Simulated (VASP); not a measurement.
# HfC: energy along a vibration (SMASS = -2)

HfC, R3m (no. 160), 2 atoms in the cell. PBE, energy along a line of displacements; PAW potentials Hf_pv, C (PBE set).

Space group without the displacement: Fm-3m (no. 225); Mode: optical mode at Gamma along [111]; Step along the mode (Å): 0.02.

## Input

INCAR:
```
SYSTEM = HfC
GGA = PE
PREC = Accurate
ENCUT = 400
EDIFF = 1E-7
ALGO = Normal
LREAL = .FALSE.
LASPH = .TRUE.
ISMEAR = 1
SIGMA = 0.15
ISYM = 0
LWAVE = .FALSE.
LCHARG = .FALSE.
IBRION = 0
SMASS = -2
POTIM = 1
NSW = 9
NELMIN = 4
IWAVPR = 11
KPAR = 2
```

KPOINTS:
```
Automatic mesh
0
Gamma
  14 14 14
  0 0 0
```

POSCAR:
```
HfC
1.0
    0.0000000000      2.3250000000      2.3250000000
    2.3250000000      0.0000000000      2.3250000000
    2.3250000000      2.3250000000      0.0000000000
Hf C
1 1
Direct
    0.4993737348      0.4993737348      0.4993737348
    0.0093066426      0.0093066426      0.0093066426

    0.0007280334   0.0007280334   0.0007280334
   -0.0108189720  -0.0108189720  -0.0108189720
```

Commands:
```
cat potpaw_PBE.64/Hf_pv/POTCAR potpaw_PBE.64/C/POTCAR > POTCAR
mpirun -np 2 vasp_std > vasp.out
```

## Result

- Harmonic frequency (THz, negative if unstable): 12.82
- Force constant (eV/Å²): 7.57
- Cubic term (eV/Å³): 0.0
- Quartic term (eV/Å⁴): -27

Energy along the mode:

| Displacement (Å) | Energy (meV) |
|---|---|
| -0.080 | 23.111 |
| -0.060 | 13.267 |
| -0.040 | 6.016 |
| -0.020 | 1.523 |
| 0.000 | 0.000 |
| 0.020 | 1.523 |
| 0.040 | 6.016 |
| 0.060 | 13.267 |
| 0.080 | 23.111 |

OSZICAR:
```
N       E                     dE             d eps       ncg     rms          rms(c)
DAV:   1     0.145974318470E+02    0.14597E+02   -0.69772E+03 30608   0.101E+03
DAV:   2    -0.228504307044E+02   -0.37448E+02   -0.35409E+02 37759   0.186E+02
DAV:   3    -0.241916450395E+02   -0.13412E+01   -0.13209E+01 38963   0.278E+01
DAV:   4    -0.242038611087E+02   -0.12216E-01   -0.12206E-01 36236   0.272E+00
DAV:   5    -0.242040202557E+02   -0.15915E-03   -0.15911E-03 40468   0.254E-01    0.569E+01
DAV:   6    -0.211019961396E+02    0.31020E+01   -0.19861E+01 33839   0.230E+01    0.407E+01
DAV:   7    -0.210398617716E+02    0.62134E-01   -0.62591E-01 35768   0.613E+00    0.246E+01
DAV:   8    -0.210332130603E+02    0.66487E-02   -0.56110E-02 35187   0.234E+00    0.581E+00
DAV:   9    -0.210273389932E+02    0.58741E-02   -0.27521E-02 34579   0.998E-01    0.182E+00
DAV:  10    -0.210271306303E+02    0.20836E-03   -0.89282E-04 36091   0.255E-01    0.394E-01
DAV:  11    -0.210271285002E+02    0.21301E-05   -0.17410E-04 35472   0.975E-02    0.728E-02
DAV:  12    -0.210271252611E+02    0.32391E-05   -0.99388E-06 35404   0.260E-02    0.699E-02
[... left out ...]
[... last step whole ...]
       N       E                     dE             d eps       ncg     rms          rms(c)
DAV:   1    -0.210275245091E+02    0.94442E-02   -0.82053E-01 30371   0.674E+00    0.412E-01
DAV:   2    -0.210273198486E+02    0.20466E-03   -0.52365E-03 36524   0.612E-01    0.234E-01
DAV:   3    -0.210271200134E+02    0.19984E-03   -0.92861E-04 40154   0.230E-01    0.329E-02
DAV:   4    -0.210271245565E+02   -0.45432E-05   -0.98556E-05 35095   0.690E-02    0.237E-02
DAV:   5    -0.210271248474E+02   -0.29093E-06   -0.17400E-06 36632   0.136E-02    0.532E-03
DAV:   6    -0.210271245122E+02    0.33521E-06   -0.96352E-07 34796   0.724E-03    0.137E-03
DAV:   7    -0.210271245219E+02   -0.96863E-08   -0.76959E-08 23917   0.219E-03
      9 T=  1805. E= -.20793851E+02 F= -.21027125E+02 E0= -.21027067E+02  EK= 0.23327E+00 SP= 0.00E+00 SK= 0.00E+00
```

VASP 6.6.1 took 1662 s on 2 cores (AMD EPYC 7R43 (Zen 3)), a shared host.
